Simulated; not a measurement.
Free-standing sheet of BAsCl$_{2}$ (a trial structure of the chair type), cell area 10.622 Å²:

```yaml
crystal:
  lattice:
    - [3.50219, 0.00000, 0.00000]
    - [-1.75110, 3.03299, 0.00000]
    - [0.00000, 0.00000, 33.29333]
  periodic: [true, true, false]
  atoms:
    - { symbol: B, position: [0.33333, 0.66667, 0.49025] }
    - { symbol: As, position: [0.66667, 0.33333, 0.47102] }
    - { symbol: Cl, position: [0.33333, 0.66667, 0.54460] }
    - { symbol: Cl, position: [0.66667, 0.33333, 0.40593] }
```

Method: DFT PBE+D3(BJ), scalar-relativistic, plane waves, PAW. Cutoff 420 eV; k points 9×9×1 on the computed 4-atom cell (Γ-centred); Gaussian smearing, width 0.02 eV; no spin polarisation. No periodic images along c.

In an external field along +c, atoms held, its energy changes by -6.416 meV a cell at +0.2 V/Å and by -7.034 meV at −0.2 V/Å.

**Question.** What dipole and polarisability along c does the sheet have?

**Answer.** ΔE = −pF − αF²/2. The odd part gives p = −[ΔE(+F) − ΔE(−F)]/(2F) = -0.0015 e·Å a cell (-0.007 D; the two faces differ). The even part gives α = −[ΔE(+F) + ΔE(−F)]/F² = 0.3362 e·Å²/V.

**Question.** What thickness does that polarisability stand for?

**Answer.** α/(ε0·A) = 0.3362 × 180.95/10.622 = 5.73 Å. For a slab of thickness t and dielectric constant ε this equals t(1 − 1/ε), so it is the thickness over which the sheet would screen the field wholly.

**Question.** Predict the energy change at +0.35 V/Å.

**Answer.** −p·0.35 − α·0.35²/2 = -20.05 meV; the calculation gives -20.06 meV, so the response is still linear.

Timing: 4 timed runs behind this (PBE+D3(BJ) single point; inputs of 4 atoms) took 21 s to 1.7 min of wall time each, on one thread (processor not recorded). The program was a development build.
